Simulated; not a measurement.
The calculation used DFT PBE, scalar-relativistic, plane waves, PAW. All cells share a 420 eV cutoff and Γ-centred k meshes spaced at most about 0.3 Å⁻¹ (about 0.25 or finer for metals, 2π included). No spin polarisation.

These are static total energies at zero pressure.

**Question.** Which of these relaxed structures of MgCdTe3 is the lowest in energy?
A. Space group Pm-3m (No. 221), cubic, a = 5.501 Å. Mg is surrounded by 6 Te at 2.75 Å; around Cd lie 12 Te at 3.89 Å; Te has 2 Mg at 2.75 Å, 4 Cd at 3.89 Å and 8 Te at 3.89 Å.
B. Space group R32 (No. 155), trigonal, a = 7.928 Å, c = 9.742 Å. Around Mg lie 3 Te at 2.76 Å; Cd has 6 Te at 3.05 Å; Te has 1 Mg at 2.76 Å, 2 Cd at 3.05 Å and 2 Te at 3.25 Å.

**Answer.** B. The other, A, lies 0.50 eV/atom higher. Forms: B R32; A cubic perovskite type, Pm-3m. Counting Te atoms around Cd and Mg (those within 1.25 times the shortest such distance or 1.15 times the sum of covalent radii, 1.27 where that leaves under three; the shortest distance is added where it exceeds 1.18 times the sum of covalent radii): B has Mg 3, Cd 6; A has Mg 6, Cd 12 from 3.9 Å. Both come from invented guesses.

These runs have no spin–orbit coupling, which can matter for Te. Cells relaxed within their symmetry can be saddle points. Some structure types and database cells were kept out of the candidates from the start, so a known form may be missing.
